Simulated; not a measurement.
**Li$_{2}$CuW$_{2}$O$_{8}$: input and output**

input.yaml

```yaml
crystal:
  lattice:
    - [5.844119, 0.0, 0.0]
    - [0.212188, 4.911326, 0.0]
    - [0.0, 0.0, 14.318004]
  atoms:
    - { symbol: O, position: [0.282152, 0.622144, 0.251354] }
    - { symbol: O, position: [0.982235, 0.857683, 0.090159] }
    - { symbol: W, position: [0.476735, 0.490962, 0.155199] }
    - { symbol: W, position: [0.831289, 0.981194, 0.187921] }
    - { symbol: Cu, position: [0.005364, 0.515144, 0.016832] }
    - { symbol: O, position: [0.55827, 0.171337, 0.248813] }
    - { symbol: O, position: [0.746995, 0.284203, 0.09777] }
    - { symbol: Li, position: [0.266939, 0.989382, 0.036096] }
    - { symbol: Li, position: [0.038397, 0.453664, 0.309754] }
    - { symbol: O, position: [0.265275, 0.35596, 0.083697] }
    - { symbol: O, position: [0.031832, 0.113333, 0.26354] }
    - { symbol: O, position: [0.531012, 0.828232, 0.107095] }
    - { symbol: O, position: [0.758289, 0.657335, 0.24126] }
kpoints:
  mp_grid: { grid: [3, 4, 1], shift: [0.0, 0.5, 0.0] }
magnetization:
  spin_polarized: false
scf:
  occupations: { method: fermi_dirac }
  lower_state_search: "off"
  max_iter: 200
hamiltonian:
  pseudopotentials: { kind: paw }
  xc: pbe
basis:
  ecutwfc: 420
  fft_grid_basis: typed
output:
  forces: true
  stress: true
  eigenvalues: true
  bader: true
  populations: true
  elf: true
  write_potential: true
  volumetric_format: npy
  dos:
    e_range: [-12, 8]
    de: 0.05
    projected: { site_lists: { Cu: [Cu], Li: [Li], O: [O], W: [W] } }
    method: { smearing: { sigma: 0.1, scheme: gaussian } }
checkpoint:
  read: saved_state
```

The run starts from an earlier solution of this cell. 

Excerpt of what it printed:

```
SCF iter   1: F=—  Δρ=8.99e-4  dr2=1.43e-3
SCF iter   2: F=—  Δρ=4.20e-4  dr2=9.17e-4
SCF iter   3: F=—  Δρ=2.17e-4  dr2=2.37e-4
SCF iter   4: F=—  Δρ=1.66e-4  dr2=1.40e-4
SCF iter   5: F=—  Δρ=1.14e-4  dr2=5.96e-5
SCF iter   6: F=—  Δρ=1.43e-5  dr2=1.31e-6
SCF iter   7: F=—  Δρ=1.41e-5  dr2=6.57e-7
SCF iter   8: F=-32344.6546 eV  Δρ=3.25e-6  dr2=6.00e-8
Free energy (F): -32344.6546 eV
Harris-Foulkes:  -32344.6546 eV  (|F-HF|=3.92e-7)
Internal energy: -32344.4007 eV  (E = F + TS)
E sigma→0 (E₀):  -32344.5277 eV
Entropy (-TS):   -0.2540 eV (-19.536 meV/atom)
Fermi energy:    -0.5688 eV
--- Per-component energies (eV) ---
  E_band       = -2038.6578
  E_kinetic    = 2633.7374
  E_local      = -47102.4479  (includes V_loc(G=0)·N_el)
  E_nonlocal   = 719.5459
  E_hartree    = 22051.0448
  E_xc         = -1226.8728
  E_vxc        = -1362.0925  (∫ρ·V_xc dr)
  E_paw        = -20102.9549  (= ΣΔE_a)
  E_vpaw       = -1029.5205  (= ΣTr[D̂ρ^β])
  E_aug_tail   = 0.0197  (compensation charges beyond the density's cutoff)
  E_ewald      = 10683.5273
  E_smearing   = -0.2540  (= −TS)
--- Forces (eV/Å), atoms counted from 1 ---
  atom   1  O      1.3999    -1.2126    -1.4938
  atom   2  O      2.8887    -1.7948    -4.3284
  atom   3  W      1.0133     1.1552     5.8532
  atom   4  W     -3.1531     1.0240     3.1847
  atom   5  Cu    -0.8242    -0.0960     1.9055
  atom   6  O      0.2858     0.9805    -1.5966
  atom   7  O     -0.1566     1.5361    -0.7381
  atom   8  Li     0.2018     0.0067     1.0200
  atom   9  Li    -0.0573     0.4762    -0.3480
  atom  10  O     -1.7099    -1.1653    -2.9895
  atom  11  O      0.5432     0.1233     0.4896
  atom  12  O     -0.8229    -0.5935    -1.4356
  atom  13  O      0.3912    -0.4398     0.4771
--- Stress (GPa, compression-positive) ---
        1.9678       0.7620       1.1990
        0.7620       2.3738       1.1762
        1.1990       1.1762       0.3765
  P = ⅓ Tr σ = 1.5727 GPa (15.727 kbar)
--- Löwdin populations: 13 sites ---
  site symbol       q [e]
     0      O      6.6227
     1      O      6.7566
     2      W     12.1859
     3      W     12.1758
     4     Cu     18.1314
     5      O      6.6070
     6      O      6.7701
     7     Li      2.2405
     8     Li      2.1998
     9      O      6.7322
    10      O      6.6145
    11      O      6.7130
    12      O      6.6755
  spilling = 0.0057 (of n_electrons = 101.0000)
--- Bader charges: 13 sites ---
  site symbol  charge [e]  shift [e]
     0      O     -0.9387     0.0021
     1      O     -1.1180     0.0044
     2      W      2.9194     0.0071
     3      W      2.9641     0.0090
     4     Cu      0.7843     0.0027
     5      O     -0.9498     0.0001
     6      O     -1.1368     0.0001
     7     Li      0.8997     0.0007
     8     Li      0.9065     0.0009
     9      O     -1.1154     0.0051
    10      O     -1.0049     0.0039
    11      O     -1.1243     0.0025
    12      O     -1.0861     0.0023
```

Origin: a slab in vacuum, so it need not be a known compound. Caveats: the exchange-correlation potential is rough where the density is thin; many states at the Fermi level without spin polarisation, so a magnetic state may lie lower; the k mesh is coarse if the cell is a metal; atoms or cell far from equilibrium; stress is the mean over slab and vacuum.

Timing: the run behind this (13 atoms in its input) needed 2.4 min of wall time on 2 threads (processor not recorded). The program was a development build.
